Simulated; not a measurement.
Level of theory: DFT PBE, scalar-relativistic, plane waves, PAW. Settings: cutoff 420 eV, Γ-centred meshes spaced at most about 0.3 Å⁻¹ (2π included), Gaussian smearing. No spin polarisation in the final relaxations.

These are static total energies at zero pressure. All come from trial cells, and lower structures may exist.

Question: These unrelaxed guesses for ScAl2N3 are each relaxed within their symmetry. Order them by the energy at which they end, lowest first.
A.

```cif
data_structure
_symmetry_space_group_name_H-M 'Cmc2_1'
_symmetry_Int_Tables_number 36
_cell_length_a 10.1520
_cell_length_b 5.8613
_cell_length_c 5.4146
_cell_angle_alpha 90.000
_cell_angle_beta 90.000
_cell_angle_gamma 90.000
_cell_volume 322.19
loop_
_atom_site_label
_atom_site_type_symbol
_atom_site_symmetry_multiplicity
_atom_site_Wyckoff_symbol
_atom_site_fract_x
_atom_site_fract_y
_atom_site_fract_z
_atom_site_occupancy
Sc1 Sc 4 a 0.50000 0.83333 0.50000 1
Al1 Al 8 b 0.16667 0.83333 0.50000 1
N1 N 8 b 0.16667 0.83333 0.12000 1
N2 N 4 a 0.50000 0.83333 0.12000 1
```

B.

```cif
data_structure
_symmetry_space_group_name_H-M 'P-3m1'
_symmetry_Int_Tables_number 164
_cell_length_a 3.3611
_cell_length_b 3.3611
_cell_length_c 8.2330
_cell_angle_alpha 90.000
_cell_angle_beta 90.000
_cell_angle_gamma 120.000
_cell_volume 80.55
loop_
_atom_site_label
_atom_site_type_symbol
_atom_site_symmetry_multiplicity
_atom_site_Wyckoff_symbol
_atom_site_fract_x
_atom_site_fract_y
_atom_site_fract_z
_atom_site_occupancy
Sc1 Sc 1 b 0.00000 0.00000 0.50000 1
Al1 Al 2 d 0.66667 0.33333 0.83333 1
N1 N 2 d 0.33333 0.66667 0.66667 1
N2 N 1 a 0.00000 0.00000 0.00000 1
```

C.

```cif
data_structure
_symmetry_space_group_name_H-M 'I4/mmm'
_symmetry_Int_Tables_number 139
_cell_length_a 3.3611
_cell_length_b 3.3611
_cell_length_c 14.2599
_cell_angle_alpha 90.000
_cell_angle_beta 90.000
_cell_angle_gamma 90.000
_cell_volume 161.09
loop_
_atom_site_label
_atom_site_type_symbol
_atom_site_symmetry_multiplicity
_atom_site_Wyckoff_symbol
_atom_site_fract_x
_atom_site_fract_y
_atom_site_fract_z
_atom_site_occupancy
Sc1 Sc 2 a 0.00000 0.00000 0.00000 1
Al1 Al 4 e 0.50000 0.50000 0.16667 1
N1 N 4 e 0.50000 0.50000 0.33333 1
N2 N 2 b 0.50000 0.50000 0.00000 1
```

Answer: A (ends in Cmc2_1, 0 meV/atom), B (ends in P-3m1, 88 meV/atom), C (ends in I4/mmm, 129 meV/atom).

Cells relaxed within their symmetry can be saddle points. Some types were kept out of the candidates beforehand, so the set may lack a known form.

Time and hardware: 3 of the runs behind this (PBE cell relaxation; inputs of 6 to 12 atoms) took 11 to 60 s of wall time each, on one thread of Intel Xeon 6975P-C (Granite Rapids). Launch command: `dft run input.yaml --threads 1 --pin off --max-ram 2560MiB --backend cpu --events-out ev --progress --plain --runs-dir out`. The hosts were shared, so the times are rough. The program was a development build.
